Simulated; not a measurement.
Theory: DFT PBE, scalar-relativistic, plane waves, PAW. All cells share a 420 eV cutoff and Γ-centred k meshes spaced about 0.3 Å⁻¹ or finer (0.25 for metals, 2π included). No spin polarisation.

Temperature and zero-point effects are left out.

Two forms of Hf₄Cl₃ were relaxed alike.

A.

Space group P-3m1 (No. 164). a = 3.327 Å, b = 3.327 Å, c = 16.791 Å, α = 90.00°, β = 90.00°, γ = 120.00°
```json
{"atom": "Hf", "site": "2c", "symmetry": "3m.", "x": "0.0000", "y": "0.0000", "z": "0.7311"}
{"atom": "Hf", "site": "2d", "symmetry": "3m.", "x": "0.6667", "y": "0.3333", "z": "0.8692"}
{"atom": "Cl", "site": "2d", "symmetry": "3m.", "x": "0.3333", "y": "0.6667", "z": "0.6244"}
{"atom": "Cl", "site": "1a", "symmetry": "-3m.", "x": "0.0000", "y": "0.0000", "z": "0.0000"}
```

B.

Space group P-3m1 (No. 164). a = 3.343 Å, b = 3.343 Å, c = 35.036 Å, α = 90.00°, β = 90.00°, γ = 120.00°
```json
{"atom": "Hf", "site": "2d", "symmetry": "3m.", "x": "0.3333", "y": "0.6667", "z": "0.7485"}
{"atom": "Hf", "site": "2d", "symmetry": "3m.", "x": "0.3333", "y": "0.6667", "z": "0.6100"}
{"atom": "Hf", "site": "2c", "symmetry": "3m.", "x": "0.0000", "y": "0.0000", "z": "0.6792"}
{"atom": "Hf", "site": "2d", "symmetry": "3m.", "x": "0.6667", "y": "0.3333", "z": "0.9669"}
{"atom": "Cl", "site": "2d", "symmetry": "3m.", "x": "0.6667", "y": "0.3333", "z": "0.7993"}
{"atom": "Cl", "site": "2d", "symmetry": "3m.", "x": "0.6667", "y": "0.3333", "z": "0.5593"}
{"atom": "Cl", "site": "2c", "symmetry": "3m.", "x": "0.0000", "y": "0.0000", "z": "0.9164"}
```

Question: Which form is favoured at zero pressure, and by what margin per atom?

Answer: B is lower, by 170 meV/atom. A has space group P-3m1 (No. 164), 23.0 Å³/atom and no gap on its mesh; B has space group P-3m1 (No. 164), 24.2 Å³/atom and no gap. Counting Cl atoms around Hf (those within 1.25 times the shortest such distance or 1.15 times the sum of covalent radii; a plus sign parts nearer from farther groups; the shortest distance is added where it is long for a bond; a slash parts the counts of unlike sites), A has Hf 3 and B has Hf 3/6+6 from 4.6 Å. In A, Hf on its first site is surrounded by 3 Cl at 2.63 Å, 3 Hf at 3.01 Å and 6 Hf at 3.33 Å; Hf on its second site is surrounded by 3 Cl at 2.92 Å, 3 Hf at 3.01 Å and 6 Hf at 3.33 Å; Cl on a site of symmetry 3m is surrounded by 3 Hf at 2.63 Å and 6 Cl at 3.33 Å; 1 more site not described. In B, Hf on its first site has 3 Cl at 2.63 Å, 3 Hf at 3.10 Å and 6 Hf at 3.34 Å; Hf on its second site is surrounded by 3 Cl at 2.62 Å, 3 Hf at 3.10 Å and 6 Hf at 3.34 Å; around Cl on its first site lie 3 Hf at 2.63 Å; 4 more sites not described. Both come from trial cells of a structure search, whose lowest cell (P-3m1, 24.4 Å³/atom) lies 11 meV/atom below the lower of the two.

No dispersion correction is applied, so the spacing and binding between layers, chains or molecules are poorly described (P-3m1 at 23.0 Å³/atom, P-3m1 at 24.2 Å³/atom), and this can change margins and order among such cells. These runs have no spin–orbit coupling, which can matter for Hf. In P-3m1 at 23.0 Å³/atom an odd number of electrons in the primitive cell allows no gap without spin; a larger cell or a magnetic state could open one. A magnetic state wasn't ruled out in cells without spin, among them P-3m1 at 23.0 Å³/atom. Cells relaxed within their symmetry can be saddle points. Some candidate types were left out of the draw beforehand, so a known form may be missing.

Run times: 3 of the runs behind this (PBE cell relaxation; inputs of 7 to 14 atoms) needed 5.1 to 11 min of wall time each, on one thread of Intel Xeon at 2.7 GHz. Launch command: `dft run input.yaml --threads 1 --pin off --max-ram 2560MiB --backend cpu --events-out ev --progress --plain --runs-dir out`. The hosts were shared with other jobs. The program was a development build.
